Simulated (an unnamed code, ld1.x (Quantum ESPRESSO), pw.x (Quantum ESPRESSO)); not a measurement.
**From atom to crystal: PAW potential for boron (B)**

* Element: B
* Generator: ld1.x (Quantum ESPRESSO) 7.5
* Type: PAW
* Functional: PBE
* Relativity: scalar-relativistic
* Frozen core: [He]
* Valence charge: 3
* Reference configuration: 2s2 2p1
* Partial waves: 2s (bound): rcut 1.60, rcutus 1.70 bohr; 2s channel at -0.35 Ry: rcut 1.60, rcutus 1.70 bohr; 2p (bound): rcut 2.95, rcutus 3.45 bohr; 2p channel at 4.65 Ry: rcut 2.95, rcutus 3.45 bohr; 3d channel at 0.1 Ry: rcut 2.75, rcutus 3.20 bohr; 3d channel at 1.75 Ry: rcut 2.75, rcutus 3.20 bohr
* Local potential: all-electron potential smoothed inside 2.90 bohr (lloc = -2)
* Core correction: none
* Augmentation charge: BESSEL, radius 1.30 bohr

Atomic tests: cutoffs needed: 6 Ry and 8 Ry (the cutoffs (Ry, on a coarse ladder) from which the occupation-weighted sum of valence levels, in a spherical-Bessel basis at the reference potential, stays within 10 and 1 mRy of its value at 400 Ry); ghost test: no extra level below or beside the all-electron valence levels (s, p, d, f tested) (spherical-Bessel basis up to 400 Ry, 20 bohr box); configuration tests: test run stopped at test 1 of 7 (negative rho).

Crystal test: bcc B in pw.x 7.5, no spin, 18³ k-points, Fermi–Dirac smearing 0.01 Ry, cutoffs 40/320 Ry. The reference is all-electron LAPW (unnamed code) with the same functional, mesh and smearing; V0 and B0 come from Birch–Murnaghan fits to the pressures at five volumes. Errors are pseudo minus all-electron; Δ is the rms difference of the E(V) curves that follow from these fits, minima aligned, over ±6 % about the mean V0. Mesh and smearing are coarse, so the numbers serve the comparison and aren't converged zero-temperature values; the lattice is a test structure that the element need not adopt.

All-electron: a0 = 2.308 Å (V0 = 6.15 Å³/atom), B0 = 225.7 GPa.

Q: How far does the potential miss the all-electron equation of state?

A: converged, but broken (pressure over 100 GPa off). The pressure does not cross zero within the volumes sampled, so no fit is given. The largest radius (3.45 bohr) exceeds half the bond length (1.89 bohr), so the spheres overlap, which is one possible source of error among others. Atomic configuration tests: test run stopped at test 1 of 7 (negative rho). A pressure error of this size marks a broken potential; the numbers have no physical meaning.

```csv
V (Å³/atom),P all-electron (GPa),P pseudo (GPa)
5.869,11.78,241.61
6.024,4.93,231.03
6.178,-1.02,221.77
6.332,-6.17,213.51
6.487,-10.61,206.01
```

Q: At the middle volume, how do free energy and pressure move when the wave cutoff is lowered (ecutrho held at 320 Ry)?

A:

| cutoff (Ry) | shift of F (meV/atom) | shift of P (GPa) |
| --- | --- | --- |
| 18 | +18.2 | -2.08 |
| 24 | +7.8 | -0.23 |
| 32 | +1.8 | +0.16 |

The run at the middle volume (195 k-points, 9 iterations) took about 4.3 s on one core of a shared host (Neoverse-V2, 96 threads, 742 GiB, load 61).
